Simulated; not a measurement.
In₂SiS: relaxation step by step

A trial structure of In₂SiS was built thus: random cell by space group and Wyckoff sites (P6/mmm, No. 191). Lengths were set from tabulated atomic sizes, so they are only a guess.

```xyz
4
Lattice="4.0455 0.0000 0.0000 -2.0228 3.5035 0.0000 0.0000 0.0000 6.1994" Properties=species:S:1:pos:R:3 pbc="T T T"
In    0.0000    2.3357    3.0997
In    2.0228    1.1678    3.0997
Si    0.0000    0.0000    3.0997
S     0.0000    0.0000    0.0000
```

Computed with DFT PBE, scalar-relativistic, plane waves, PAW. Cutoff 420 eV, Gaussian smearing, Γ-centred meshes. Cell and atoms relax first on a coarse mesh and then on a finer one. In between, the cell is made exact in the group found at 0.06 Å. In metals the finer mesh still leaves noise of several meV/atom or more. The steps can't lower the symmetry of their start. No spin polarisation.

Steps on the 6×6×4 mesh (4 atoms, 14 steps). The free energy counts from the last step; some steps are skipped; the plane-wave basis is renewed at times, which shifts energy and pressure.

```tsv
step	ΔF (meV/atom)	V (Å³/atom)	P (GPa)
1	2685.6	21.97	49.95
2	1756.3	23.89	28.99
4	613.1	26.03	8.74
5	354.3	26.06	5.13
7	94.2	25.20	2.06
8	79.9	25.37	0.68
10	25.0	25.71	2.89
11	1.9	27.06	0.71
13	0.3	27.63	-0.03
14	0.0	27.63	-0.04
```

The relaxed structure, after a last relaxation on the converged mesh:

```cif
data_structure
_symmetry_space_group_name_H-M 'P6/mmm'
_symmetry_Int_Tables_number 191
_cell_length_a 5.2506
_cell_length_b 5.2506
_cell_length_c 4.6574
_cell_angle_alpha 90.000
_cell_angle_beta 90.000
_cell_angle_gamma 120.000
_cell_volume 111.19
loop_
_atom_site_label
_atom_site_type_symbol
_atom_site_symmetry_multiplicity
_atom_site_Wyckoff_symbol
_atom_site_fract_x
_atom_site_fract_y
_atom_site_fract_z
_atom_site_occupancy
In1 In 2 d 0.33333 0.66667 0.50000 1
Si1 Si 1 b 0.00000 0.00000 0.50000 1
S1 S 1 a 0.00000 0.00000 0.00000 1
```

The symmetry stays P6/mmm (No. 191). The volume per atom grows by 26.6 %, from 22.0 to 27.8 Å³. The shortest distance goes from 2.34 Å (In–Si and In–In) to 2.33 Å (Si–S). The ratio c/a of the conventional cell changes by a factor of 0.58. The energy falls by about 2.7 eV/atom (the start's value is from the coarse mesh). In has 3 In at 3.03 Å and 3 Si at 3.03 Å; Si has 2 S at 2.33 Å and 6 In at 3.03 Å; S is surrounded by 2 Si at 2.33 Å.

- Volume per atom: 27.80 Å³
- Density: 4.33 g/cm³
- Energy over the elements: +0.25 eV/atom
- Gap on the 12×12×10 mesh of the 4-atom cell: 0 eV (a metal)

Energies over the elements count from the elements' standard structures at the same level, with no fitted energy shifts.

The last run used Gaussian smearing of 0.10 eV. The reference form of S is held partly by dispersion forces, which this level lacks. A structure relaxed within its symmetry needn't be a true minimum. In all, the 3 runs took 100 s on 1 thread of Arm Neoverse V2, with other jobs on the host. Another cell of In2SiS relaxed alike, in P4/mmm, lies 288 meV/atom lower, so this cell isn't the stable form at this level.
